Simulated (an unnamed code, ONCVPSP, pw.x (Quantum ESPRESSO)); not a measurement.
## From atom to crystal: ONCV potential for Li (Z = 3)

```
Element                 : lithium (Li)
Generator               : ONCVPSP 4.0.1.1 (patched build)
Type                    : optimised norm-conserving Vanderbilt (ONCV)
Functional              : PBEsol
Relativity              : scalar-relativistic
Frozen core             : [He]
Valence charge          : 1
Reference configuration : 2s1
Partial waves           : 2s: rc 3.30 bohr, ncon 3, nbas 7, qcut 2.3 1/bohr, local; p scattering state at 0.32 Ha: rc 3.40 bohr, ncon 5, nbas 8, qcut 2.6 1/bohr, 1 projector; d scattering state at 0.07 Ha: rc 3.55 bohr, ncon 3, nbas 7, qcut 1.6 1/bohr, 2 projectors, debl 3.7 Ha
Local potential         : the s channel
Core correction         : polynomial model core, fcfact 0.45
```

In the p channel the program set the typed energies aside and used 0.050 Ha.

Atomic tests: cutoffs needed: 1.3 Ha and 2.2 Ha (the cutoffs (Ha) at which the residual kinetic energy of the hardest occupied pseudo-wave falls to 1 and 0.1 mHa per electron) The cutoffs count occupied waves only; projector 2 of the d channel, the hardest unoccupied one, needs 25 Ha at the loose tolerance.; ghost test: no bound ghost flagged; GHOST(+) flagged for d at 107.3 eV; largest excitation error: -7.6 meV (all-electron minus pseudo) for 2s0 2p1, out of 2 test configurations.

Crystal test: diamond Li in pw.x 7.5, no spin, 8³ k-points, Fermi–Dirac smearing 0.01 Ry, cutoffs 50/200 Ry. The reference is all-electron LAPW (unnamed code) with the same functional, mesh and smearing; V0 and B0 come from Birch–Murnaghan fits to the pressures at five volumes. Errors are pseudo minus all-electron; Δ is the rms difference of the E(V) curves that follow from these fits, minima aligned, over ±6 % about the mean V0. Mesh and smearing are coarse, so the numbers serve the comparison and aren't converged zero-temperature values; the lattice is a test structure that the element need not adopt.

```
V (Å³/atom)  P all-electron (GPa)  P pseudo (GPa)
     24.641                  0.28           -0.06
     25.290                  0.13           -0.19
     25.938                 -0.02           -0.30
     26.586                 -0.14           -0.41
     27.235                 -0.26           -0.51
```

All-electron: a0 = 5.914 Å (V0 = 25.86 Å³/atom), B0 = 5.4 GPa.

Pseudopotential: mean pressure error (GPa): -0.29. The pressure does not cross zero within the volumes sampled, so no fit is given. The largest radius (3.55 bohr) exceeds half the bond length (2.42 bohr), so the spheres overlap, which is one possible source of error among others. This is a poor potential for the solid.

Q: At the middle volume, how do free energy and pressure move when the wave cutoff is lowered (ecutrho kept at four times it)?

A:

| cutoff (Ry) | shift of F (meV/atom) | shift of P (GPa) |
| --- | --- | --- |
| 22 | +1.4 | +0.01 |
| 30 | +0.3 | -0.00 |
| 40 | +0.1 | +0.00 |

The run at the middle volume (29 k-points, 5 iterations) took about 10 s on one core of a shared host (Neoverse-N1, 64 threads, 124 GiB, load 63).
